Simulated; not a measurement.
# LuSe (rocksalt): exact exchange against the cheap answer

The task here is to estimate one member of a computed series from the others.

Computed with an electronic-structure code (DFT at several levels, plane waves, PAW, unless a step's input says otherwise).

### Starting point

Symmetry: Fm-3m, No. 225, cubic system. The conventional cell has a = 5.576 Å, b = 5.576 Å, c = 5.576 Å, α = 90.00°, β = 90.00°, γ = 90.00°. Lu (site symmetry m-3m) is surrounded by 6 Se at 2.79 Å. Se (site symmetry m-3m) has 6 Lu at 2.79 Å as nearest neighbours.

Structure file:

```cif
data_structure
_symmetry_space_group_name_H-M 'P 1'
_symmetry_Int_Tables_number 1
_cell_length_a 3.9428
_cell_length_b 3.9428
_cell_length_c 3.9428
_cell_angle_alpha 60.000
_cell_angle_beta 60.000
_cell_angle_gamma 60.000
_cell_volume 43.34
loop_
_atom_site_label
_atom_site_type_symbol
_atom_site_fract_x
_atom_site_fract_y
_atom_site_fract_z
_atom_site_occupancy
Lu1 Lu 0.50000 0.50000 0.50000 1
Se1 Se 0.00000 0.00000 0.00000 1
```

An earlier run on this cell at PBE gave 3.12 GPa at 21.671 Å³/atom (8×8×8 mesh), a metal on this mesh. The cell is compressed at this level.

All runs below keep this geometry.

Levels to run, all on a 6×6×6 mesh: PBE; CAM-B3LYP; r²SCAN0 form (fraction 0.15); PBE0 form (fraction 0.2). Hardware: 4 threads of Intel Xeon Platinum 8488C (Sapphire Rapids), shared host.

The first run:

The input, input.yaml:

```yaml
crystal:
  lattice:
    - [0.0, 2.7880013778, 2.7880013778]
    - [2.7880013778, 0.0, 2.7880013778]
    - [2.7880013778, 2.7880013778, 0.0]
  atoms:
    - { symbol: Lu, position: [0.5, 0.5, 0.5] }
    - { symbol: Se, position: [0.0, 0.0, 0.0] }
basis:
  ecutwfc: 420
  ecutrho_ratio: 4
kpoints:
  mp_grid: { grid: [6, 6, 6] }
hamiltonian:
  xc: pbe
scf:
  occupations: { method: gaussian, width: 0.05 }
output:
  forces: true
  stress: true
  eigenvalues: true
  populations: true
  hubbard: { sites: [{ species: Lu, l: f }] }
  write_density: true
  write_potential: true
  elf: true
  volumetric_format: npy
```

Started as:

```
$ dft run input.yaml --threads 4 --pin off --max-ram 6144MiB --backend cpu --events-out ev --progress --plain --runs-dir out
```

Among the steps run: PBE; CAM-B3LYP; r²SCAN0 form (fraction 0.15); PBE0 form (fraction 0.2).

One table of the session follows, with a row left open; its other results are not shown here.

```
                       level  pressure (GPa)
                         PBE             3.0
                   CAM-B3LYP             3.1
r²SCAN0 form (fraction 0.15)             1.5
    PBE0 form (fraction 0.2)               ?
```

Q: Estimate the row for PBE0 form (fraction 0.2) from the others.

The run gave: pressure (GPa): 2.3. In the column «pressure (GPa)» it lies between r²SCAN0 form (fraction 0.15) (1.5) and PBE (3.0).

Changes count from PBE. Times are on 4 threads of Intel Xeon Platinum 8488C (Sapphire Rapids), shared host; the hybrid runs also made densities of states.

Caveats from the session: The pressure spans 1.5 to 3.1 GPa, negative where a level wants a smaller cell on this coarse mesh, whose own error is in all of them. «metal» means no gap on the mesh; bands that overlap can still move apart without opening one. Gaps are over this coarse mesh alone, and total energies of different levels can't be compared. The program warned that the SCF threshold is loose for the stress of this hybrid run. For a metal under a hybrid functional this mesh is coarse. Spin–orbit coupling is left out, though the cell holds Lu; it splits the 4f levels. Warnings in the runs' records: stress scf threshold loose, filled band counts differ across k points, stress exchange threshold loose.

Timing: 5 timed runs behind this (inputs of 2 atoms) needed 0.53 to 18 s of wall time each (median 15 s), on 4 threads of Intel Xeon Platinum 8488C (Sapphire Rapids). For example: PBE single point (2 runs), 0.53 s each; CAM-B3LYP single point, 18 s. The times give a sense of scale, and aren't a controlled comparison. The machines were shared, and the program was a development build.
